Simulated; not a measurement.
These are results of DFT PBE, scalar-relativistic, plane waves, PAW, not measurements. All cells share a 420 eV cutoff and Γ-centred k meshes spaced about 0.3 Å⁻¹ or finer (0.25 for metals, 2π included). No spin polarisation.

Relaxed structures of MgGe₃N, with energies over the first row. Coordination counts Ge or Mg atoms around N (for each partner element, those within 1.25 times its shortest distance or 1.15 times the sum of covalent radii, where it is the nearest in units of that sum or under 1.3).

```
#  form                       sites  V (Å³/atom)  coordination  ΔE (meV/atom)
1   R3m          Mg 3a; Ge 9b; N 3a         17.9           N 4              0
2  C2/m  Mg 4i; Ge 4h, 4i, 4i; N 4g         17.9           N 4             94
```

A further structure, relaxed alike:

```xyz
5
Lattice="3.5779 0.0000 0.0000 -1.7890 3.0986 0.0000 0.0000 0.0000 8.4291" Properties=species:S:1:pos:R:3 pbc="T T T"
Mg    0.0000    0.0000    0.2245
Ge    0.0000    2.0657    2.6001
Ge    1.7890    1.0329    4.3011
Ge    0.0000    0.0000    5.8391
N     0.0000    2.0657    0.7831
```

Problem. Place it among the others.

Solution. It is the lowest, 164 meV/atom below row 1, with space group P3m1 (No. 156) and 18.7 Å³/atom. Counting Ge or Mg atoms around N, this cell and row 1 both have N 4. This cell holds Ge–Ge nets (shortest 2.58 Å); in row 1 the shortest Ge–Ge distance is 2.95 Å, near bonding range too. Mg has 3 N at 2.14 Å and 1 Ge at 2.81 Å; Ge on its first site is surrounded by 1 N at 1.82 Å and 3 Ge at 2.68 Å; around Ge on its second site lie 6 Ge at 2.58–2.68 Å; N has 1 Ge at 1.82 Å and 3 Mg at 2.14 Å; 1 more site not described.

With atoms moved at random, the further cell ended within 5 meV/atom of its own energy, in a cell of lower symmetry. Other cells relaxed within their symmetry can be saddle points. Some candidate types were left out of the draw beforehand, so a known form may be missing.

Wall times, where recorded: PBE cell relaxation (3 runs, 5 to 10 atoms), 45 s to 15 min each on one thread; PBE phonon run, 12 min on 3 threads. They ran on Intel Xeon at 2.5 GHz (Skylake/Cascade Lake). Launch command of the longest: `dft run input.yaml --threads 1 --pin off --max-ram 2560MiB --backend cpu --events-out ev --progress --plain --runs-dir out`. The times give a sense of scale, and aren't a controlled comparison. The hosts were shared, so the times are rough. The program was a development build.
